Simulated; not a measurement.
Below is a relaxed structure of Ga2SnSe2. The cell was found from a structure generator's guess, not taken from experiment.

Computed with DFT PBE, scalar-relativistic, plane waves, PAW. Cutoff 420 eV, Γ-centred mesh, Gaussian smearing, no spin polarisation.

```xyz
5
Lattice="3.7576 0.0000 0.0000 -1.8788 3.2542 0.0000 0.0000 0.0000 11.0726" Properties=species:S:1:pos:R:3 pbc="T T T"
Ga    0.0000    2.1695    2.2509
Ga    1.8788    1.0847    8.8217
Sn    0.0000    0.0000    0.0000
Se    0.0000    0.0000    7.5288
Se    0.0000    0.0000    3.5438
```

The zero of energy is the elements' standard structures at the same level; no fitted shifts are applied. The references include grey tin.

(1) Find its symmetry and describe it.

(2) How far does it lie from the elements in energy?

(3) Is it a metal?

Answers

(1) P-3m1 (No. 164). Conventional cell: a = 3.758 Å, c = 11.073 Å. Ga is surrounded by 3 Se at 2.53 Å and 3 Sn at 3.13 Å; around Sn lie 6 Ga at 3.13 Å, 2 Se at 3.54 Å and 6 Sn at 3.76 Å; around Se lie 3 Ga at 2.53 Å and 1 Sn at 3.54 Å.

(2) −0.26 eV/atom.

(3) Yes, bands cross the Fermi level on the 12×12×4 mesh.

The last run used a 12×12×4 mesh (in the run's order of axes) for its 5-atom cell and Gaussian smearing of 0.10 eV. No dispersion correction is applied, so the spacing and binding between layers, chains or molecules are poorly described. The reference form of Se is held partly by dispersion forces, which this level lacks. A structure relaxed within its symmetry needn't be a true minimum. Another cell of Ga2SnSe2 relaxed alike, in P-3m1, lies 21 meV/atom lower, so this cell isn't the stable form at this level.

Wall-clock times with 5 atoms in the input, where recorded: PBE single point, 9.1 s; PBE cell relaxation (3 runs), 3.2 to 6.1 min each. They ran on one thread of AMD EPYC (Zen 3). Launch command: `dft run input.yaml --threads 1 --pin off --max-ram 2560MiB --backend cpu --events-out ev --progress --plain --runs-dir out`. This isn't a like-for-like benchmark. The hosts were shared, and the program was a development build.
